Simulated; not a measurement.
All numbers below come from DFT PBE, scalar-relativistic, plane waves, PAW. Settings: cutoff 420 eV, Γ-centred meshes spaced at most about 0.3 Å⁻¹ (2π included), Gaussian smearing. No spin polarisation.

All energies are static (0 K, no zero-point motion).

**Question.** Which of these relaxed structures of MgZn3Se3S is the lowest in energy?
A.

```
CELL_PARAMETERS angstrom
8.08726 0.00000 0.00000
0.00000 6.99112 0.00000
0.00000 0.00000 6.64209
ATOMIC_POSITIONS crystal
Mg 0.50000 0.16837 0.51556
Mg 0.00000 0.83163 0.01556
Zn 0.75797 0.66962 0.49557
Zn 0.24203 0.66962 0.49557
Zn 0.00000 0.15835 0.49635
Zn 0.25797 0.33038 0.99557
Zn 0.74203 0.33038 0.99557
Zn 0.50000 0.84165 0.99635
Se 0.50000 0.82583 0.37040
Se 0.75681 0.33583 0.36949
Se 0.24319 0.33583 0.36949
Se 0.00000 0.17416 0.87040
Se 0.74319 0.66417 0.86949
Se 0.25681 0.66417 0.86949
S 0.00000 0.83461 0.38757
S 0.50000 0.16539 0.88757
```

B.

```
CELL_PARAMETERS angstrom
4.04921 0.00000 0.00000
-2.02460 3.50672 0.00000
0.00000 0.00000 13.23592
ATOMIC_POSITIONS crystal
Mg 0.00000 0.00000 0.24052
Zn 0.00000 0.00000 0.75240
Zn 0.66667 0.33333 0.00427
Zn 0.66667 0.33333 0.50171
Se 0.66667 0.33333 0.68982
Se 0.00000 0.00000 0.94068
Se 0.00000 0.00000 0.43798
S 0.66667 0.33333 0.18262
```

**Answer.** B. The other, A, lies 20 meV/atom higher. Forms: B P3m1; A Pmn2_1. Counting S or Se atoms around Mg and Zn (for each partner element, those within 1.25 times its shortest distance or 1.15 times the sum of covalent radii, where it is the nearest in units of that sum or under 1.3): B has Mg 4, Zn 4; A has Mg 4, Zn 4. Both come from invented guesses.

Cells relaxed within their symmetry can be saddle points. Some types were kept out of the candidates beforehand, so the set may lack a known form.
